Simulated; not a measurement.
All numbers below come from an electronic-structure code, DFT PBE, scalar-relativistic, plane waves, PAW. Settings: cutoff 420 eV, Γ-centred meshes spaced at most about 0.3 Å⁻¹, and about 0.25 Å⁻¹ or finer for metals (2π included), Gaussian smearing. No spin polarisation.

All energies are static (0 K, no zero-point motion). Both are relaxed sheets, periodic along a and b.

Two forms of Bi were relaxed alike.

A.

```yaml
crystal:
  periodic: [true, true, false]
  lattice:
    - [3.30138, 0.00000, 0.00000]
    - [-1.65069, 2.85908, 0.00000]
    - [0.00000, 0.00000, 23.80000]
  atoms:
    - { symbol: Bi, position: [0.00000, 0.00000, 0.29412] }
```

B.

```yaml
crystal:
  periodic: [true, true, false]
  lattice:
    - [3.12933, 0.00000, 0.00000]
    - [0.00000, 3.12933, 0.00000]
    - [0.00000, 0.00000, 23.80000]
  atoms:
    - { symbol: Bi, position: [0.50000, 0.50000, 0.29412] }
```

Question: Which would you expect to be lower, and how large is the difference?

Answer: B is lower, by 23 meV/atom. A has layer group p6/mmm (No. 80), 9.4 Å²/atom and no gap on its mesh; B has layer group p4/mmm (No. 61), 9.8 Å²/atom and no gap. Counting all near atoms (those within 1.25 times the shortest distance at each site), A has Bi 6 and B has Bi 4. In A, Bi at height 0.00 Å has 6 Bi at 3.30 Å. In B, Bi at height 0.00 Å has 4 Bi at 3.13 Å. Both come from invented guesses.

The k mesh leaves some 4 meV/atom of noise in the energy of each metallic cell. These runs have no spin–orbit coupling, which can matter for Bi. Cells relaxed within their symmetry can be saddle points.
